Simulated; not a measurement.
All numbers below come from DFT PBE, scalar-relativistic, plane waves, PAW, and for the lanthanide a 4f-in-core norm-conserving potential. All cells share a 770 eV cutoff and Γ-centred k meshes spaced at most about 0.3 Å⁻¹ (about 0.25 or finer for metals, 2π included). No spin polarisation.

These are static total energies at zero pressure.

Question: Which of these relaxed structures of ErC4 is the lowest in energy?
1.

```
Er C
1.0
    -1.66061    1.66061    4.01027
     1.66061   -1.66061    4.01027
     1.66061    1.66061   -4.01027
Er C
1 4
Direct
  0.00000 0.00000 0.00000
  0.69755 0.69755 0.00000
  0.75000 0.25000 0.50000
  0.25000 0.75000 0.50000
  0.30245 0.30245 0.00000
```

2.

```
Er C
1.0
     3.44093    0.00000    0.00000
     0.00000    3.44093    0.00000
     0.00000    0.00000    5.30560
Er C
1 4
Direct
  0.50000 0.50000 0.50000
  0.00000 0.00000 0.24537
  0.00000 0.00000 0.75463
  0.00000 0.00000 0.50000
  0.00000 0.00000 0.00000
```

Answer: 2. The other, cell 1, lies 0.76 eV/atom higher. Forms: cell 2 P4/mmm; cell 1 I4/mmm. Counting C atoms around Er (those within 1.25 times the shortest such distance or 1.15 times the sum of covalent radii, 1.27 where that leaves under three; a plus sign parts nearer from farther groups): cell 2 has Er 4+8; cell 1 has Er 18. Cell 2 holds C–C chains (shortest 1.30 Å); cell 1 holds C–C nets (shortest 1.71 Å). Both come from invented guesses. Even the lowest of the cells shown lies +0.56 eV/atom against the elements.

In P4/mmm, I4/mmm an odd number of valence electrons (the lanthanide is held trivalent, its 4f shell in the core) allows no gap without spin; another valence of the lanthanide, a larger cell or a magnetic state could open one. Cells relaxed within their symmetry can be saddle points. Some candidate types were left out of the draw beforehand, so a known form may be missing.

The lanthanide is trivalent by construction, without f bands, f moments or other valences. The reference runs of the other elements, and any phases without the lanthanide, used 420 eV, which shifts energies against them by under 10 meV/atom. The lanthanide's reference is the lowest of its hcp, dhcp and fcc cells.
